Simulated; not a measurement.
**Elastic constants of Ga$_{2}$SbN: input and output**

Level of theory: DFT PBE, scalar-relativistic, plane waves, PAW.

Launched with:
```bash
dft run input.yaml --threads 2 --pin off --max-ram 7168MiB --backend cpu --events-out ev --progress --plain --runs-dir out
```

Input (bare energies are in eV):
```yaml
crystal:
  lattice:
    - [3.6876415192, 0.0, 0.0]
    - [-1.8438207596, 3.1935912356, 0.0]
    - [0.0, 0.0, 6.7359207249]
  atoms:
    - { symbol: Ga, position: [0.3333333333, 0.6666666667, 0.0822310812] }
    - { symbol: Ga, position: [0.6666666667, 0.3333333333, 0.4386767509] }
    - { symbol: Sb, position: [0.6666666667, 0.3333333333, 0.8566734491] }
    - { symbol: "N", position: [0.3333333333, 0.6666666667, 0.3724187188] }
basis:
  ecutwfc: 420
kpoints:
  mp_grid: { grid: [12, 12, 6] }
hamiltonian:
  xc: pbe
scf:
  occupations: { method: fermi_dirac, width: 0.15 }
output:
  forces: true
  stress: true
  eigenvalues: true
elastic:
  mode: relaxed_ion
  amplitude: 0.005
  stencil: two_point
```

From the output:
```
--- Elastic constants: 3 strain directions × 2 members + reference (group order 6) ---
  dense FFT box of the reference and of every strained cell: 25×25×48
  strains applied: 11, 33, 23; error gains: componentwise 1.00 (the most a stress slope's error grows in a printed constant), spectral 1.41 (1 for all six strains in a standard setting)
  reference relaxed by the batch: 3 steps; max|allowed force component| 4.12e-4 eV/Å at the deck's positions, 4.10e-5 at the last accepted step, 4.10e-5 by the solve of record
  largest displacement 3.6e-5 Å; the constants are those of the deck's cell at these positions:
  atoms:
    - { symbol: Ga, position: [0.33333333333333326, 0.6666666666666666, 0.08223534783895191] }
    - { symbol: Ga, position: [0.6666666666666666, 0.3333333333333333, 0.4386731873586185] }
    - { symbol: Sb, position: [0.6666666666666666, 0.3333333333333333, 0.8566680333675776] }
    - { symbol: N, position: [0.33333333333333326, 0.6666666666666666, 0.3724234314348524] }
  C = ∂σ_k/∂η_j (tension-positive GPa; Voigt order 11 22 33 23 13 12):
        67.844     43.654     52.817     -2.284     -0.000      0.000
        43.654     67.844     52.817      2.284     -0.000     -0.000
        52.869     52.869    106.332     -0.000     -0.000      0.000
        -2.292      2.292      0.000     16.590      0.000     -0.000
         0.000      0.000      0.000      0.000     16.590     -2.292
         0.000      0.000      0.000      0.000     -2.284     12.095
  reference stress σ⁰ (GPa):      0.003      0.003      0.001      0.000      0.000      0.000
  C* (energy form; C + prestress term) asymmetry max|C*_kj − C*_jk| = 4.957e-2 GPa — a small one proves nothing (zero by symmetry where the batch's group is 432, −43m or m−3m); a large one is finite-difference/SCF noise where every solve ...
  moduli (Voigt/Reuss/Hill, GPa): K = 60.08/55.60/57.84   G = 15.23/14.24/14.74   E = 40.75   ν = 0.383
  mechanically stable: yes (min eigenvalue of sym C = 11.14 GPa)
  strain η (Voigt 11):  stress-route row diagonal C_11 = 67.84 GPa, energy-path curvature d²(F+E_count+ΔE)/dδ²/Ω₀ = 67.92 GPa
         δ    σ_11 (GPa) F (eV) n_scf n_hpsi n_pw
    -5.000e-3      -0.3361      -14433.7457059       8  114277   1564   relax 5 steps, max|allowed force component| 1.73e-5 eV/Å
     5.000e-3       0.3423      -14433.7456975       8  115843   1582   relax 4 steps, max|allowed force component| 4.05e-5 eV/Å
  strain η (Voigt 33):  stress-route row diagonal C_33 = 106.33 GPa, energy-path curvature d²(F+E_count+ΔE)/dδ²/Ω₀ = 106.36 GPa
         δ    σ_33 (GPa) F (eV) n_scf n_hpsi n_pw
    -5.000e-3      -0.5484      -14433.7454451       6   44548   1563   relax 4 steps, max|allowed force component| 2.45e-5 eV/Å
     5.000e-3       0.5149      -14433.7454798       8   47550   1584   relax 4 steps, max|allowed force component| 2.41e-5 eV/Å
  strain η (Voigt 23):  stress-route row diagonal C_44 = 16.59 GPa, energy-path curvature d²(F+E_count+ΔE)/dδ²/Ω₀ = 16.65 GPa
         δ    σ_23 (GPa) F (eV) n_scf n_hpsi n_pw
    -5.000e-3      -0.0828      -14433.7460133       9  121139   1567   relax 7 steps, max|allowed force component| 1.62e-5 eV/Å
     5.000e-3       0.0831      -14433.7460134       8  124097   1567   relax 5 steps, max|allowed force component| 3.17e-5 eV/Å
```

It took 14 min on 2 threads of Intel(R) Xeon(R) Platinum 8259CL CPU @ 2.50GHz (Skylake/Cascade Lake), on a shared host, peak memory 0.86 GiB.

The cell was built by swapping an element in a database structure (itself possibly hypothetical) and relaxing; it need not be the stable form of this composition. In a metal, frequencies and elastic constants depend on the k mesh and the smearing, soft modes and shear constants most.

The least eigenvalue is 11.1 GPa; in a metal on this mesh the verdict on stability isn't firm within about 20 GPa or a tenth of the bulk modulus.